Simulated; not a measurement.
# Is this Ga₄Sb₃As stable against decomposition?

Method: DFT PBE, scalar-relativistic, plane waves, PAW. Settings: cutoff 420 eV, Γ-centred meshes spaced at most about 0.3 Å⁻¹, and about 0.25 Å⁻¹ or finer for metals (2π included), Gaussian smearing. No spin polarisation.

Energies over the elements count from the elements' standard structures at the same level, with no fitted energy shifts.

All energies are static (0 K, no zero-point motion). The k mesh leaves some 4 meV/atom of noise in the energy of each metallic cell. Spin–orbit coupling, which can matter for Sb, is left out. The reference form of As is held partly by dispersion forces, which this level lacks.

The competitors are the elements and 5 reference phases of this chemical system (from databases or known types: Ga2SbAs, GaAs, GaSb, GaSb3, SbAs), relaxed at the same level; other known phases may be missing.

The candidate was reached from: Sb and As ordered on zinc blende sites.

```
CELL_PARAMETERS angstrom
6.09940 0.00000 0.00000
0.00000 6.09940 0.00000
0.00000 0.00000 6.09940
ATOMIC_POSITIONS crystal
Ga 0.75880 0.75880 0.75880
Ga 0.75880 0.24120 0.24120
Ga 0.24120 0.75880 0.24120
Ga 0.24120 0.24120 0.75880
Sb 0.50000 0.50000 0.00000
Sb 0.50000 0.00000 0.50000
Sb 0.00000 0.50000 0.50000
As 0.00000 0.00000 0.00000
```

Question: Into what would it decompose?

Answer: Its formation energy is -0.191 eV/atom. The lowest competing mixture at this composition is this:

| phase | space group | source | share of atoms | ΔE_f (eV/atom) |
| --- | --- | --- | --- | --- |
| GaAs | F-43m (No. 216) | COD | 0.2500 | -0.352 |
| GaSb | F-43m (No. 216) | Materials Project | 0.7500 | -0.166 |

The mixture lies at -0.212 eV/atom, and the candidate lies 21 meV/atom above it (22 meV/atom from unrounded values). The candidate matches no cell in the subsets of the Crystallography Open Database and the Materials Project at hand. That margin is within the range where metastable phases are often made. Whether it is a true minimum wasn't tested by phonons.
